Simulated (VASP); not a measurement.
Set up this calculation in VASP 6.6.1, as the native input.

```
Task                    : density of states
Functional              : PBE
Potentials or basis     : VASP PAW PBE potentials, release 64 (Ge_d, Se)
Cutoff                  : 520 eV
k mesh                  : 8 × 8 × 3
Occupations             : gaussian, width 0.1 eV
Spin                    : no spin polarisation
k mesh for the DOS      : 12 × 12 × 5
Occupations for the DOS : tetrahedron
Further INCAR settings  : ALGO = Fast; EDIFF = 1e-06
```

GeSe2:

```
Ge Se
1.0
     3.72892    0.00000    0.00000
     0.00000    3.72892    0.00000
     0.00000    0.00000   12.28941
Ge Se
2 4
Cartesian
  0.0000 0.0000 6.1447
  1.8645 1.8645 0.0000
  0.0000 1.8645 4.6101
  1.8645 0.0000 7.6793
  0.0000 1.8645 10.7548
  1.8645 0.0000 1.5346
```

The cell was built by a generator and needn't be a form met in nature.

The input as run:

POSCAR

```
GeSe2                                   
1.0
    3.7289171154      0.0000000000      0.0000000000
    0.0000000000      3.7289171154      0.0000000000
    0.0000000000      0.0000000000     12.2894070222
  Ge              Se            
     2     4
Direct
     0.0000000000000000    0.0000000000000000    0.5000000000000000
     0.5000000000000000    0.5000000000000000    0.0000000000000000
     0.0000000000000000    0.5000000000000000    0.3751316343373219
     0.5000000000000000    0.0000000000000000    0.6248683656626781
     0.0000000000000000    0.5000000000000000    0.8751316343373219
     0.5000000000000000    0.0000000000000000    0.1248683656626781
```

INCAR.step1

```
PREC     = Accurate       # precision mode
ENCUT    = 520            # plane-wave cutoff, eV
EDIFF    = 1E-6           # SCF threshold, eV
ISMEAR   = 0              # smearing method
SIGMA    = 0.1            # smearing width, eV
LREAL    = False          # projectors in reciprocal space
LASPH    = True           # aspherical terms in the spheres
NELM     = 80             # most SCF steps
ALGO     = Fast           # electronic algorithm
ISIF     = 2              # what is computed and relaxed
LWAVE    = False          # write WAVECAR
LCHARG   = True           # write CHGCAR
GGA      = PE             # functional
KPAR     = 4
```

KPOINTS.step1

```
regular mesh
0
Gamma
  8 8 3
```

INCAR.step2

```
PREC     = Accurate       # precision mode
ENCUT    = 520            # plane-wave cutoff, eV
EDIFF    = 1E-6           # SCF threshold, eV
ISMEAR   = -5             # smearing method
SIGMA    = 0.1            # smearing width, eV
LREAL    = False          # projectors in reciprocal space
LASPH    = True           # aspherical terms in the spheres
NELM     = 80             # most SCF steps
ALGO     = Fast           # electronic algorithm
ISIF     = 2              # what is computed and relaxed
LWAVE    = False          # write WAVECAR
LCHARG   = False          # write CHGCAR
GGA      = PE             # functional
LORBIT   = 11             # projections on sites
KPAR     = 4            
NEDOS    = 1001           # points of the DOS
ICHARG   = 11             # starting density
```

KPOINTS.step2

```
regular mesh
0
Gamma
  12 12 5
```

Potentials or basis: VASP PAW PBE potentials, release 64 (Ge_d, Se).

Command:

```bash
$ cat potpaw_PBE.64/Ge_d/POTCAR potpaw_PBE.64/Se/POTCAR > POTCAR
$ cp INCAR.step1 INCAR
$ cp KPOINTS.step1 KPOINTS
$ mpirun -np 4 vasp_std > vasp.out
$ cp INCAR.step2 INCAR
$ cp KPOINTS.step2 KPOINTS
$ mpirun -np 4 vasp_std > vasp.out
```

It gave:

```yaml
Valence_electrons_inside_the_program's_atomic_spheres: Ge 12.28; Se 3.81
```

It took 68 s on 4 MPI ranks on Intel(R) Xeon(R) 6975P-C (Granite Rapids) (shared host), peak memory 0.49 GiB a rank.
